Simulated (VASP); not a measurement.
# SiC (Imm2) in VASP: settings compared, part 2 of 2

VASP 6.6.1. Earlier steps stand in the parts before.

### 3 Electrostatic potential, LDA

This run uses another cell than the first one, of 12.05 Å³/atom, 1.063 times its volume.

The input, INCAR:

```
SYSTEM = SiC
PREC = Accurate
ENCUT = 220
EDIFF = 1E-7
ISMEAR = 0
SIGMA = 0.02
LREAL = .False.
LASPH = .True.
NELM = 100
ALGO = Normal
ISIF = 2
LWAVE = .False.
LCHARG = .True.
LVHAR = .True.
```

The input, KPOINTS:

```
regular mesh
0
Gamma
  3 2 4
  0 0 0
```

The input, POSCAR:

```
SiC                                     
1.0
    3.4640085065      0.0000000000      0.0000000000
    0.0000000000      4.8988478100      0.0000000000
    0.0000000000      0.0000000000      2.8405404964
  Si              C             
     2     2
Direct
     0.0000000000000000    0.9954944549297275    0.0000000000000000
     0.5000000000000000    0.4954944549297275    0.5000000000000000
     0.0000000000000000    0.2545055450702725    0.5000000000000000
     0.5000000000000000    0.7545055450702725    0.0000000000000000
```

Potentials or basis: VASP PAW LDA potentials, release 64 (Si, C).

Command:

```sh
$ cat potpaw_LDA.64/Si/POTCAR potpaw_LDA.64/C/POTCAR > POTCAR
$ mpirun -np 1 vasp_std > vasp.out
```

Run time: 2.3 s. Hardware: 1 thread of Intel Xeon Platinum 8488C (Sapphire Rapids), shared host; peak memory 0.1 GiB.

The run converged, but a check on its numbers failed (symmetry, net force, bounds or a known fault of this set-up), so they aren't taken as properties of the crystal.

Caveat: the k mesh is coarse (spacing up to 0.64 Å⁻¹), so the values aren't converged; the cutoff lies under the usual one of these potentials, so the numbers hold a large basis-set error; the pressure on the cell as given is tens of GPa; an odd mesh through Γ misses points on the zone boundary, where band edges often lie.

### 4 Relaxation of cell and atoms, PBE

This run uses another cell than the first one, of 10.32 Å³/atom, 0.910 times its volume.

The input, INCAR:

```
SYSTEM = SiC
PREC = Accurate
ENCUT = 600
EDIFF = 1E-6
ISMEAR = 0
SIGMA = 0.02
LREAL = .False.
LASPH = .True.
NELM = 100
ALGO = Normal
ISIF = 3
LWAVE = .False.
LCHARG = .False.
GGA = PE
IBRION = 2
NSW = 60
EDIFFG = -0.005
LATTICE_CONSTRAINTS = .FALSE. .FALSE. .TRUE.
KPAR = 4
```

The input, KPOINTS:

```
regular mesh
0
Gamma
  8 6 8
  0 0 0
```

The input, POSCAR:

```
SiC
1.0
    3.0787381452      0.0000000000      0.0000000000
    0.0000000000      4.3539932400      0.0000000000
    0.0000000000      0.0000000000      3.0787381452
Si C
2 2
Direct
    0.0000000000      0.0000000000      0.0000000000
    0.5000000000      0.5000000000      0.5000000000
    0.0000000000      0.2500000000      0.5000000000
    0.5000000000      0.7500000000      0.0000000000
```

Potentials or basis: VASP PAW PBE potentials, release 64 (Si, C).

Command:

```sh
$ cat potpaw_PBE.64/Si/POTCAR potpaw_PBE.64/C/POTCAR > POTCAR
$ mpirun -np 4 vasp_std > vasp.out
```

Wall time 12 s (4 MPI ranks of Intel Xeon 6975P-C (Granite Rapids), shared host); peak memory 0.18 GiB.

The run converged. Its results:

- Free energy: -30.1111 eV
- Relaxed volume: 10.51 Å³/atom
- Relaxed cell: a = 3.079 Å, b = 4.354 Å, c = 3.136 Å, α = 90.00°, β = 90.00°, γ = 90.00°
- Space group after relaxing (to 0.05 Å): Imm2 (No. 44)
- Energy gained by relaxing: -1.0 meV/atom
- Ionic steps: 4
- Pressure after relaxing: 0.0 GPa
- Band gap on the k mesh: 1.28 eV

The path:
| step | energy change (eV) | largest force (eV/Å) | pressure (GPa) | volume (Å³) |
| --- | --- | --- | --- | --- |
| 1 | 0.0000 | 0.0000 | 3.70 | 41.27 |
| 2 | 0.0009 | 0.0000 | 1.27 | 41.75 |
| 3 | 0.0036 | 0.0000 | 0.14 | 42.00 |
| 4 | 0.0041 | 0.0000 | -0.03 | 42.04 |

Final structure:
```
Si C
1.0
     3.07874    0.00000    0.00000
     0.00000    4.35399    0.00000
     0.00000    0.00000    3.13612
Si C
2 2
Direct
  0.00000 0.00000 0.00000
  0.50000 0.50000 0.50000
  0.00000 0.25000 0.50000
  0.50000 0.75000 0.00000
```

Levels at points of the mesh, in eV from the valence-band top:
| k point | band 5 | band 6 | band 7 | band 8 | band 9 | band 10 | band 11 | band 12 |
| --- | --- | --- | --- | --- | --- | --- | --- | --- |
| (0.00, 0.00, 0.00) | -3.16 | -0.07 | -0.05 | 0.00 | 1.28 | 4.14 | 5.95 | 6.97 |
| (0.50, 0.00, 0.00) | -4.24 | -4.24 | -1.28 | -1.28 | 5.29 | 5.29 | 8.40 | 8.40 |
| (0.00, 0.50, 0.00) | -2.07 | -2.07 | -1.93 | -1.93 | 3.96 | 3.96 | 6.20 | 6.20 |
| (0.50, 0.50, 0.00) | -1.14 | -1.14 | -1.11 | -1.11 | 5.11 | 5.11 | 6.88 | 6.88 |
| (0.50, 0.00, 0.50) | -3.16 | -3.16 | -3.15 | -3.15 | 1.36 | 1.36 | 4.29 | 4.29 |
| (0.50, 0.50, 0.50) | -4.96 | -4.96 | -4.66 | -4.66 | 5.23 | 5.23 | 9.32 | 9.32 |

Caveat: the run breaks the cell's symmetry a little.

### 5 Electrostatic potential, PBE

This run uses another cell than the first one, of 10.51 Å³/atom, 0.927 times its volume.

The input, INCAR:

```
SYSTEM = SiC
ALGO = Normal
EDIFF = 1E-6
ENCUT = 520
GGA = PE
ISIF = 2
ISMEAR = 0
KPAR = 4
LASPH = .TRUE.
LCHARG = .TRUE.
LREAL = .FALSE.
LVHAR = .TRUE.
LWAVE = .FALSE.
NELM = 100
PREC = Accurate
SIGMA = 0.02
```

The input, KPOINTS:

```
k-points
0
G
  8 6 8
  0 0 0
```

The input, POSCAR:

```
SiC                                     
1.0
    3.0787381452      0.0000000000      0.0000000000
    0.0000000000      4.3539932400      0.0000000000
    0.0000000000      0.0000000000      3.1361165087
  Si              C             
     2     2
Direct
     0.0000000000000000    0.0000000000000000    0.0000000000000000
     0.5000000000000000    0.5000000000000000    0.5000000000000000
     0.0000000000000000    0.2500000000000000    0.5000000000000000
     0.5000000000000000    0.7500000000000000    1.0000000000000000
```

Command:

```sh
$ cat potpaw_PBE.64/Si/POTCAR potpaw_PBE.64/C/POTCAR > POTCAR
$ mpirun -np 4 vasp_std > vasp.out
```

Wall time 4.7 s (4 MPI ranks of Intel Xeon 6975P-C (Granite Rapids), shared host); peak memory 0.16 GiB.

Results (log left out):

| Property | Result |
| --- | --- |
| Free energy | -30.1076 eV |
| Pressure | -0.1 GPa |
| Largest force | 0.139 eV/Å |
| Band gap on the k mesh | 1.27 eV |

Forces in eV/Å, atoms in the order of the input:
```
Si   0.000  0.139  0.000
Si   0.000  0.139  0.000
C    0.000 -0.139  0.000
C    0.000 -0.139  0.000
```

Stress tensor (GPa, compression positive):
```
 3.93  0.00  0.00
 0.00  1.35  0.00
 0.00  0.00 -5.71
```

Levels at points of the mesh, in eV from the valence-band top:
| k point | band 4 | band 5 | band 6 | band 7 | band 8 | band 9 | band 10 | band 11 | band 12 |
| --- | --- | --- | --- | --- | --- | --- | --- | --- | --- |
| (0.00, 0.00, 0.00) | -3.40 | -3.12 | -0.11 | -0.01 | 0.00 | 1.27 | 4.14 | 5.94 | 6.97 |
| (0.50, 0.00, 0.00) | -5.93 | -4.24 | -4.24 | -1.33 | -1.33 | 5.24 | 5.24 | 8.41 | 8.41 |
| (0.00, 0.50, 0.00) | -3.34 | -2.11 | -2.11 | -1.88 | -1.88 | 3.95 | 3.95 | 6.20 | 6.20 |
| (0.50, 0.50, 0.00) | -8.47 | -1.19 | -1.19 | -1.08 | -1.08 | 5.10 | 5.10 | 6.89 | 6.89 |
| (0.00, 0.00, 0.50) | -5.90 | -4.31 | -4.31 | -1.21 | -1.21 | 5.47 | 5.47 | 8.79 | 8.79 |
| (0.50, 0.00, 0.50) | -7.82 | -3.17 | -3.17 | -3.15 | -3.15 | 1.36 | 1.36 | 4.28 | 4.28 |
| (0.00, 0.50, 0.50) | -8.50 | -1.08 | -1.08 | -0.99 | -0.99 | 5.39 | 5.39 | 7.17 | 7.17 |
| (0.50, 0.50, 0.50) | -7.06 | -4.96 | -4.96 | -4.66 | -4.66 | 5.23 | 5.23 | 9.32 | 9.32 |

### 6 Relaxation of cell and atoms, LDA

The input, INCAR:

```
SYSTEM = SiC
  PREC = Accurate
  ENCUT = 600
  EDIFF = 1E-6
  ISMEAR = 0
  SIGMA = 0.02
  LREAL = .False.
  LASPH = .True.
  NELM = 60
  ALGO = Normal
  ISIF = 3
  LWAVE = .False.
  LCHARG = .False.
  IBRION = 2
  NSW = 60
  EDIFFG = -0.005
  LATTICE_CONSTRAINTS = .FALSE. .FALSE. .TRUE.
```

The input, KPOINTS:

```
Automatic mesh
0
Gamma
  7 5 9
  0 0 0
```

The input, POSCAR:

```
SiC
1.0
    3.4640085065      0.0000000000      0.0000000000
    0.0000000000      4.8988478100      0.0000000000
    0.0000000000      0.0000000000      2.6725467806
Si C
2 2
Direct
    0.0000000000      0.0000000000      0.0000000000
    0.5000000000      0.5000000000      0.5000000000
    0.0000000000      0.2500000000      0.5000000000
    0.5000000000      0.7500000000      0.0000000000
```

Potentials or basis: VASP PAW LDA potentials, release 64 (Si, C).

Command:

```sh
$ cat potpaw_LDA.64/Si/POTCAR potpaw_LDA.64/C/POTCAR > POTCAR
$ mpirun -np 1 vasp_std > vasp.out
```

Wall time 74 s (1 thread of Intel Xeon Platinum 8488C (Sapphire Rapids), shared host); peak memory 0.17 GiB.

Results (log left out):

* Free energy: -31.3371 eV
* Relaxed volume: 12.76 Å³/atom
* Relaxed cell: a = 3.464 Å, b = 4.899 Å, c = 3.008 Å, α = 90.00°, β = 90.00°, γ = 90.00°
* Space group after relaxing (to 0.05 Å): Imm2 (No. 44)
* Energy gained by relaxing: 265.6 meV/atom
* Ionic steps: 8
* Pressure after relaxing: -29.9 GPa
* Band gap on the k mesh: 0.78 eV

Stress tensor (GPa, compression positive):
```
-45.75   0.00   0.00
  0.00 -43.94   0.00
  0.00   0.00  -0.02
```

Step by step:
| step | energy change (eV) | largest force (eV/Å) | pressure (GPa) | volume (Å³) |
| --- | --- | --- | --- | --- |
| 1 | 0.0000 | 1.2180 | -9.16 | 45.35 |
| 2 | -0.4619 | 1.2904 | -38.03 | 55.39 |
| 3 | -0.9975 | 0.8352 | -30.92 | 50.65 |
| 4 | -0.9980 | 0.8159 | -30.65 | 50.54 |
| 5 | -1.0597 | 0.0887 | -30.78 | 51.34 |
| 6 | -1.0597 | 0.0944 | -30.79 | 51.33 |
| 7 | -1.0617 | 0.0544 | -29.41 | 50.90 |
| 8 | -1.0626 | 0.0010 | -29.90 | 51.05 |

Final structure:
```
Si C
1.0
     3.46401    0.00000    0.00000
     0.00000    4.89885    0.00000
     0.00000    0.00000    3.00836
Si C
2 2
Direct
  0.00000 0.00133 0.00000
  0.50000 0.50133 0.50000
  0.00000 0.24867 0.50000
  0.50000 0.74867 0.00000
```

Levels at points of the mesh, in eV from the valence-band top:
```csv
k point,band 4,band 5,band 6,band 7,band 8,band 9,band 10,band 11,band 12
"(0.00, 0.00, 0.00)",-3.75,-1.92,-1.00,-0.66,0.00,0.78,2.21,3.97,4.49
```

Caveat: the pressure on the cell as given is tens of GPa; an odd mesh through Γ misses points on the zone boundary, where band edges often lie.

### 7 Summary

| task | level | potentials or basis | cell | k mesh | cutoff (eV) | gap on the mesh (eV) | pressure (GPa) |
| --- | --- | --- | --- | --- | --- | --- | --- |
| relaxation of cell and atoms | PBE | VASP PAW PBE potentials, release 64 (Si, C) | relaxed | 8 × 6 × 8 | 600 | 1.28 | 0.0 |
| electrostatic potential | PBE | VASP PAW PBE potentials, release 64 (Si, C) | Imm2, 10.51 Å³/atom | 8 × 6 × 8 | 520 | 1.27 | -0.1 |
| relaxation of cell and atoms | LDA | VASP PAW LDA potentials, release 64 (Si, C) | relaxed | 7 × 5 × 9 | 600 | 0.78 | -29.9 |

Alike in all rows: no spin polarisation; smearing gaussian 0.02 eV.

Caveats: the run breaks the cell's symmetry a little (some runs); the pressure on the cell as given is tens of GPa (some runs); an odd mesh through Γ misses points on the zone boundary, where band edges often lie (some runs).

Total energies depend on the potentials used, so only differences within one code and one set of settings carry meaning.
